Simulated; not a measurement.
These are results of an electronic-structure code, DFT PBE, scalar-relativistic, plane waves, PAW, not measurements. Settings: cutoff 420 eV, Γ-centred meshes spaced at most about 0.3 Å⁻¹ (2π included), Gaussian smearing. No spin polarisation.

These are static total energies at zero pressure.

Two forms of Y3AlN4 were relaxed alike.

A. Space group Cmmm (No. 65), orthorhombic, a = 6.653 Å, b = 9.675 Å, c = 3.335 Å. Around Y on a site of symmetry 2/m lie 6 N at 2.36–2.42 Å, 8 Y at 3.33–3.38 Å and 4 Al at 3.38 Å; Y on a site of symmetry mmm has 6 N at 2.38–2.48 Å, 2 Al at 3.33 Å and 10 Y at 3.34–3.38 Å; Al is surrounded by 4 N at 2.24 Å, 2 N at 2.45 Å, 10 Y at 3.33–3.38 Å and 2 Al at 3.34 Å; N on a site of symmetry 2mm has 2 Al at 2.24 Å and 4 Y at 2.42–2.48 Å; N on a site of symmetry m2m is surrounded by 5 Y at 2.36–2.38 Å and 1 Al at 2.45 Å.

B. Space group Fmm2 (No. 42), orthorhombic, a = 6.959 Å, b = 9.130 Å, c = 6.984 Å. Y on a site of symmetry 2 has 4 N at 2.31–2.39 Å, 2 N at 2.55 Å and 2 Al at 3.21 Å; Y on a site of symmetry mm2 has 4 N at 2.37–2.44 Å, 2 N at 2.61 Å and 1 Al at 3.17 Å; around Al lie 2 N at 1.92 Å, 2 N at 2.17 Å, 2 N at 3.07 Å and 5 Y at 3.17–3.21 Å; around N on its first site lie 1 Al at 1.92 Å, 3 Y at 2.31–2.37 Å and 1 Y at 2.61 Å; N on its second site is surrounded by 1 Al at 2.17 Å and 5 Y at 2.39–2.55 Å.

Question: Which would you expect to be lower, and how large is the difference?

Answer: B is lower, by 46 meV/atom. A has Y and Al ordered on rock salt sites, space group Cmmm (No. 65), 13.4 Å³/atom and a gap of 0.47 eV on its mesh; B has Y and Al ordered on rock salt sites, space group Fmm2 (No. 42), 13.9 Å³/atom and a gap of 0.98 eV. Counting N atoms around Al and Y (those within 1.25 times the shortest such distance or 1.15 times the sum of covalent radii, 1.27 where that leaves under three; a plus sign parts nearer from farther groups), A has Y 6, Al 4+2 and B has Y 6, Al 2+2. The lower one is the more open, so pressure narrows the difference. Origin: A, invented; B, invented, then shaken at random and relaxed again. The lowest form computed isn't among them: it has Y and Al ordered on rock salt sites, space group Pm (No. 6), 14.2 Å³/atom and lies 6 meV/atom below the best shown.

Kohn–Sham gaps at this level usually fall short of measured ones. Cells relaxed within their symmetry can be saddle points. Some structure types and database cells were kept out of the candidates from the start, so a known form may be missing.
